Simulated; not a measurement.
Computed properties of GeSe

```
Ge Se
1.0
     4.79028    0.00000    0.00000
    -2.39514    4.14851    0.00000
     0.00000    0.00000    5.86590
Ge Se
2 2
Direct
  0.33333 0.66667 0.96602
  0.66667 0.33333 0.46602
  0.33333 0.66667 0.40998
  0.66667 0.33333 0.90998
```

Atom numbers follow the list: Ge1, Ge2, Se3, Se4.

The cell was built from the wurtzite type and relaxed in the same program, and has space group P6_3mc; it needn't be a known or the stable phase.

Levels of theory: DFT, PBE, all-electron LAPW, scalar-relativistic; DFT, PBE, PAW with the program's default frozen-core files, scalar-relativistic; DFT, PBE, all-electron PAW with datasets made for the crystal, scalar-relativistic.

For LAPW: a Γ-centred 11×11×6 k mesh, Fermi–Dirac smearing of 0.05 eV, basis error target 0.5 meV/atom, no spin polarisation. PAW takes a cutoff of 420 eV at this cell. The crystal-made all-electron datasets (AE datasets) take a cutoff of 160 eV at this cell. The runs share mesh, smearing and spin set-up. Values come from LAPW unless marked.

```json
{
  "Smallest direct gap on the path": "1.29 eV",
  "Bader charges (from the PAW run)": "Ge1 +0.66, Se3 -0.66 e",
  "Field gradients Vzz (crystal-made datasets)": "Ge1 -3.42 (η = 0.00), Se3 2.16 (η = 0.00) in 10²¹ V/m²",
  "Volume per atom": "29.14 Å³",
  "Pressure at this cell": "-0.1 kbar"
}
```

(1) Give the computed value. Löwdin charges (with 0.11 e of the cell spilling out of the atomic basis, so their sizes and signs hang on that basis).

(2) Give the computed value. Band gap.

Answers

(1) Ge1 0.18, Se3 -0.12 e.

(2) 0.91 eV, indirect from the line M (0.5, 0, 0)–K (0.333, 0.333, 0) to the line K (0.333, 0.333, 0)–Γ.

Cost: 3 timed runs behind this (inputs of 4 atoms) took 46 s to 3.4 min of wall time each, on one thread (processor not recorded). The program was a development build.
